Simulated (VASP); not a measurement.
TlBr (rocksalt): one PBEsol single-point calculation in two programs

```
Tl Br
1.0
     0.00000    3.34072    3.34072
     3.34072    0.00000    3.34072
     3.34072    3.34072    0.00000
Tl Br
1 1
Direct
  0.00000 0.00000 0.00000
  0.50000 0.50000 0.50000
```

Each program uses its own PAW datasets. VASP's cell holds 20 valence electrons and the unnamed code's 20. The unnamed code's stress includes a Pulay correction; VASP's doesn't.

Cutoffs: 520 eV in VASP, 420 eV in the unnamed code. k meshes: 6×6×6 and 6×6×6.

```json
{"": "gap between bands v and c", "VASP": "2.05 eV", "unnamed code": "2.04 eV"}
{"": "least direct gap", "VASP": "2.05 eV", "unnamed code": "2.04 eV"}
{"": "pressure", "VASP": "-1.0 GPa", "unnamed code": "-1.0 GPa"}
```

Band v is the last that the valence electrons fill when counted band by band, and c is the next. Levels in eV from the top of v, the unnamed code:

```json
{"point": "Γ", "v−1": "-1.62", "v": "-1.62", "c": "6.13", "c+1": "6.13"}
{"point": "X", "v−1": "-2.15", "v": "-2.15", "c": "5.13", "c+1": "5.72"}
{"point": "W", "v−1": "-2.59", "v": "-0.84", "c": "3.81", "c+1": "4.96"}
{"point": "K", "v−1": "-1.90", "v": "-1.35", "c": "4.05", "c+1": "4.99"}
{"point": "L", "v−1": "-1.46", "v": "0.00", "c": "2.04", "c+1": "4.08"}
```

VASP:

| point | v−1 | v | c | c+1 |
| --- | --- | --- | --- | --- |
| Γ | -1.61 | -1.61 | 6.13 | 6.13 |
| X | -2.15 | -2.15 | 5.14 | 5.73 |
| W | -2.59 | -0.83 | 3.81 | 4.96 |
| K | -1.90 | -1.35 | 4.05 | 4.99 |
| L | -1.45 | 0.00 | 2.05 | 4.08 |

Time and hardware: the PBEsol single point behind this (2 atoms in its input) took 35 s on one MPI rank of Intel Xeon Platinum 8488C. The command was `mpirun -np 1 vasp_std`. The host was shared, so the time is rough.
